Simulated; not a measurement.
Relaxed sheet of EuBrCl:

```yaml
crystal:
  lattice:
    - [4.13342, 0.00000, 0.00000]
    - [-2.06671, 3.57965, 0.00000]
    - [0.00000, 0.00000, 32.00000]
  periodic: [true, true, false]
  atoms:
    - { symbol: Eu, position: [0.00000, 0.00000, 0.50247] }
    - { symbol: Cl, position: [0.33333, 0.66667, 0.55303] }
    - { symbol: Br, position: [0.33333, 0.66667, 0.44451] }
```

Method: DFT PBE+D3(BJ), scalar-relativistic, plane waves, PAW. Settings: cutoff 420 eV, Γ-centred mesh 9×9×1 on the computed 3-atom cell, Gaussian smearing of 0.02 eV; collinear spin with starting moments 7.5 0.0 0.0 μB. No periodic images along c.

Atoms relax at each strain; gaps are the least on the k mesh and, where one was run, the band path; stress is positive in compression. Unstrained, the thickness is 3.473 Å; its gap was read on the k mesh alone and doesn't compare with the rows, so it is left out.

(1) How does it respond to strain along x (y held)?

The state reached may not be the lowest one. Spin-orbit coupling is left out, which matters for the bands of heavy elements. Without a Hubbard U the f levels lie too near the Fermi level, so gaps, band edges and the localisation of f electrons are unreliable. The sheet is a generated trial structure of the 1H type, which may not exist. Gaps are read on the k points sampled, so a band crossing between them can be missed. Semilocal functionals without U can misjudge the magnetic state of such a slab.

Answers

(1) 
```json
{"strain (%)": "-2", "ΔE (meV/cell)": "4.6", "σxx (N/m)": "0.50", "σyy (N/m)": "0.21", "gap": "0.65 eV", "thickness (Å)": "3.496"}
{"strain (%)": "+2", "ΔE (meV/cell)": "4.2", "σxx (N/m)": "-0.46", "σyy (N/m)": "-0.20", "gap": "0.77 eV", "thickness (Å)": "3.450"}
{"strain (%)": "+5", "ΔE (meV/cell)": "25.6", "σxx (N/m)": "-1.08", "σyy (N/m)": "-0.49", "gap": "0.81 eV", "thickness (Å)": "3.418"}
```

The stresses at ±2 % give C11 = 24 N/m along the strain and C12 = 10 N/m across it. The energy's curvature, (ΔE₊ + ΔE₋)/(ε²·A) with A = 14.80 Å², gives 24 N/m for C11.

Wall times with 3 atoms in the input, where recorded: PBE+D3(BJ) cell relaxation, 1.7 min; PBE+D3(BJ) relaxation (3 runs), 2.8 to 3.4 min each. They ran on 4 threads of Intel Xeon at 2.5 GHz (Skylake/Cascade Lake). Launch command: `dft run input.yaml --threads 4 --pin off --max-ram 10240MiB --backend cpu --events-out ev --progress --plain --runs-dir out`. This isn't a like-for-like benchmark. The hosts were shared, so the times are rough. The program was a development build.
